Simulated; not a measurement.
The calculation used an electronic-structure code, DFT PBE, scalar-relativistic, plane waves, PAW. Settings: cutoff 420 eV, Γ-centred meshes spaced at most about 0.3 Å⁻¹, and about 0.25 Å⁻¹ or finer for metals (2π included), Gaussian smearing. No spin polarisation in the final relaxations.

Temperature and zero-point effects are left out. All come from trial cells, and lower structures may exist.

**Question.** Order these relaxed structures of Ti2Al by energy, lowest first, with the energy over the lowest of them.
A.

```
CELL_PARAMETERS angstrom
1.46637 0.84661 6.91060
-1.46637 0.84661 6.91060
0.00000 -1.69321 6.91060
ATOMIC_POSITIONS crystal
Ti 0.38728 0.38728 0.38728
Ti 0.16281 0.16281 0.16281
Al 0.94178 0.94178 0.94178
```

B.

```
CELL_PARAMETERS angstrom
1.42309 -2.57858 0.00000
1.42309 2.57858 0.00000
0.00000 0.00000 7.02674
ATOMIC_POSITIONS crystal
Ti 0.00000 0.50000 0.33643
Ti 0.50000 0.00000 0.66357
Al 0.00000 0.00000 0.00000
```

**Answer.** A (0 meV/atom), B (110 meV/atom). Forms: A R3m; B C222. Counting all near atoms (those within 1.25 times the shortest distance at each site; a plus sign parts nearer from farther groups): A has Ti 12, Al 12; B has Ti 10, Al 10+4.

Cells relaxed within their symmetry can be saddle points. The R3m cell of Ti2Al came from shaking the C222 one. Some structure types and database cells were kept out of the candidates from the start, so a known form may be missing.

Run times: of two of the runs behind this (PBE cell relaxation; inputs of 3 atoms), the shorter took 2.7 min of wall time and the longer 3.2 min, on one thread of Intel Xeon Platinum 8259CL (Skylake/Cascade Lake). Launch command: `dft run input.yaml --threads 1 --pin off --max-ram 2560MiB --backend cpu --events-out ev --progress --plain --runs-dir out`. The hosts were shared, so the times are rough. The program was a development build.
